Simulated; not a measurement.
Relaxed sheet of Nb2CS2 (a trial structure of the M2XT2 hcp type), cell area A = 8.901 Å²:

```
CELL_PARAMETERS angstrom
3.20594 0.00000 0.00000
-1.60297 2.77643 0.00000
0.00000 0.00000 36.06217
ATOMIC_POSITIONS crystal
Nb 0.33333 0.66667 0.50568
Nb 0.66667 0.33333 0.43714
C 0.00000 0.00000 0.47141
S 0.00000 0.00000 0.55176
S 0.00000 0.00000 0.39106
```

Computed with DFT PBE+D3(BJ), scalar-relativistic, plane waves, PAW. Plane waves to 420 eV, a k mesh through Γ of 12×12×1 on the computed 5-atom cell and Gaussian smearing (0.10 eV); no spin polarisation. No periodic images along c.

Under biaxial strain, atoms relaxed, stress positive in compression; ΔE is the free energy at this smearing, of which the stress is the derivative:

| strain (%) | σxx (N/m) | σyy (N/m) | ΔE (meV/cell) | thickness (Å) |
| --- | --- | --- | --- | --- |
| -2 | 6.673 | 6.673 | 70.88 | 5.872 |
| +2 | -5.541 | -5.541 | 62.81 | 5.716 |

(1) Which in-plane elastic constants follow from the stresses?

(2) Do the energies agree?

(3) The unstrained thickness between the outer atoms is 5.795 Å. How does it respond?

## Answers

(1) With εxx = εyy = ε the tension along x is (C11 + C12)ε. The central difference gives C11 + C12 = (6.673 − (-5.541))/0.04 = 305.4 N/m and C22 + C12 = 305.4 N/m. The layer modulus for a change of area, (C11 + C22 + 2C12)/4, is 152.7 N/m.

(2) The second difference [ΔE(−ε) + ΔE(+ε)]/(A·ε²) = (70.88 + 62.81) meV/(8.901 Å² × 0.0004) × 16.02 N/m per eV/Å² = 601.5 N/m should equal C11 + C22 + 2C12 = 610.7 N/m; they differ by 1.5 %, so the two routes agree. The stress in compression and in tension differ in size because of the third-order constants.

(3) d ln t/dε = (5.716 − 5.872)/(5.795 × 0.04) = -0.67: the sheet thins as it is stretched, as its bonds turn towards the plane.

Wall times with 5 atoms in the input, where recorded: PBE+D3(BJ) relaxation (5 runs), 46 to 51 s each; PBE+D3(BJ) cell relaxation, 59 s. They ran on one thread (processor not recorded). Each time covers all that its run computed. The program was a development build.
